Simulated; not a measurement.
# From a trial cell to the properties of BaPtSb-type PaIrSi

Computed with an electronic-structure code (plane waves, PAW, 420 eV cutoff): PBEsol, scalar-relativistic, collinear spin, 8×8×10 k-mesh, Gaussian smearing of 0.05 eV; PAW files: the program's generated set soft_2.

The start was a prototype's sites filled with these elements, not a measured cell.

Starting cell:

```
Pa Ir Si
1.0
     4.17222    0.00000    0.00000
    -2.08611    3.61325    0.00000
     0.00000    0.00000    4.49330
Pa Ir Si
1 1 1
Direct
  0.00000 0.00000 0.00000
  0.66667 0.33333 0.50000
  0.33333 0.66667 0.50000
```

Starting moments (μB, in the order of the atoms): 2.0, 0.0, 0.0.

The first steps of the search for zero pressure:

```csv
run,level,k-mesh,kind,V (Å³/atom),P (GPa),gap on the mesh (eV)
1,PBEsol,6×6×4,fixed cell,22.58,-19.0,metal
2,PBEsol,6×6×4,"shape and atoms relaxed, volume fixed",22.58,-22.6,metal
```

(1) At which volume does PBEsol reach zero pressure?

Answer:

(1) About 18.1 Å³/atom, about 20 % under the start.

The steps that followed:

```csv
run,level,k-mesh,kind,V (Å³/atom),P (GPa),E − E(final) (meV/atom),gap on the mesh (eV)
3,PBEsol,6×6×4,"shape and atoms relaxed, volume fixed",21.45,-18.8,–,metal
4,PBEsol,6×6×4,"shape and atoms relaxed, volume fixed",20.38,-14.3,–,metal
5,PBEsol,6×6×4,"shape and atoms relaxed, volume fixed",19.36,-8.6,–,metal
6,PBEsol,6×6×4,"shape and atoms relaxed, volume fixed",18.39,-0.3,–,metal
7,PBEsol,8×8×10,"shape and atoms relaxed, volume fixed",18.39,-2.2,1.6,metal
8,PBEsol,8×8×10,"shape and atoms relaxed, volume fixed",18.13,0.2,0.0,metal
9,PBEsol,8×8×10,"shape and atoms relaxed, volume fixed",18.15,0.1,0.0,metal
```

The final structure (symmetry read at 0.01 Å). Symmetry: P-6m2, No. 187, hexagonal system. Conventional cell: a = 4.272 Å, b = 4.272 Å, c = 3.445 Å, α = 90.00°, β = 90.00°, γ = 120.00°. Around Pa (site symmetry -6m2) lie 6 Ir at 3.01 Å and 6 Si at 3.01 Å and 2 Pa at 3.45 Å. Around Ir (site symmetry -6m2) lie 3 Si at 2.47 Å. Si (site symmetry -6m2) has 3 Ir at 2.47 Å as nearest neighbours. (Shells end 15 % past the nearest neighbour.)

- At the final geometry the gap, band path included, is zero (metallic) and no site carries a moment.
- The equation of state gives B0 = 170 GPa and B0′ = 4.1.
- Against the elements' standard states, run alike and uncorrected, the formation energy is -0.93 eV/atom.
- The runs in the table took roughly 5 core-minutes.

Spin–orbit coupling, which matters for such heavy elements, is left out. The run wasn't fully tested for a lower electronic state. The starting moments died out; a magnetic state reached from other starts isn't excluded.
